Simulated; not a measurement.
TlCl (rocksalt) (r2SCAN geometry), in the program:

```cif
data_structure
_symmetry_space_group_name_H-M 'Fm-3m'
_symmetry_Int_Tables_number 225
_cell_length_a 6.4327
_cell_length_b 6.4327
_cell_length_c 6.4327
_cell_angle_alpha 90.000
_cell_angle_beta 90.000
_cell_angle_gamma 90.000
_cell_volume 266.18
loop_
_atom_site_label
_atom_site_type_symbol
_atom_site_symmetry_multiplicity
_atom_site_Wyckoff_symbol
_atom_site_fract_x
_atom_site_fract_y
_atom_site_fract_z
_atom_site_occupancy
Tl1 Tl 4 a 0.00000 0.00000 0.00000 1
Cl1 Cl 4 b 0.50000 0.00000 0.00000 1
```

G0W0@PBE with 250 empty bands, a screening cutoff of 140 eV and a 4×4×4 mesh (PAW, contour deformation) gives 3.721 eV over the mesh points, from a PBE gap of 2.407 eV; it sums over 260 bands with 259 plane waves in the screening and a wave cutoff of 420 eV. No extrapolation in bands, cutoff or mesh was made for G0W0. These are computed values for a spin-unpolarised cell that may be hypothetical; none is a measurement.

Task: Estimate the gap with potentials of the kind norm-conserving, with them a wave cutoff of 820 eV.

Result: 3.697 eV (-0.024 eV), from a Kohn-Sham gap of 2.417 eV.

Task: Estimate the gap with starting point LDA.

Result: 3.635 eV (-0.086 eV), from a Kohn-Sham gap of 2.156 eV.

Task: Estimate the gap with starting point r2SCAN, with them a wave cutoff of 500 eV.

Result: 3.966 eV (+0.245 eV), from a Kohn-Sham gap of 2.711 eV.

Spin-orbit coupling is left out; in compounds of Pb, Bi, Tl or Hg it can lower a gap by up to about 1 eV, split its edges or invert the bands.

With a shallow d shell on the cation, G0W0 converges slowly in bands and cutoff, so these values are in doubt.

Run times: 4 timed runs behind this (inputs of 2 atoms) took 72 to 91 s of wall time each, on 2 threads (processor not recorded). Launch command: `dft run input.yaml --threads 2 --pin off --max-ram 3686MiB --backend cpu --events-out ev --progress --plain --runs-dir out`. The program was a development build.
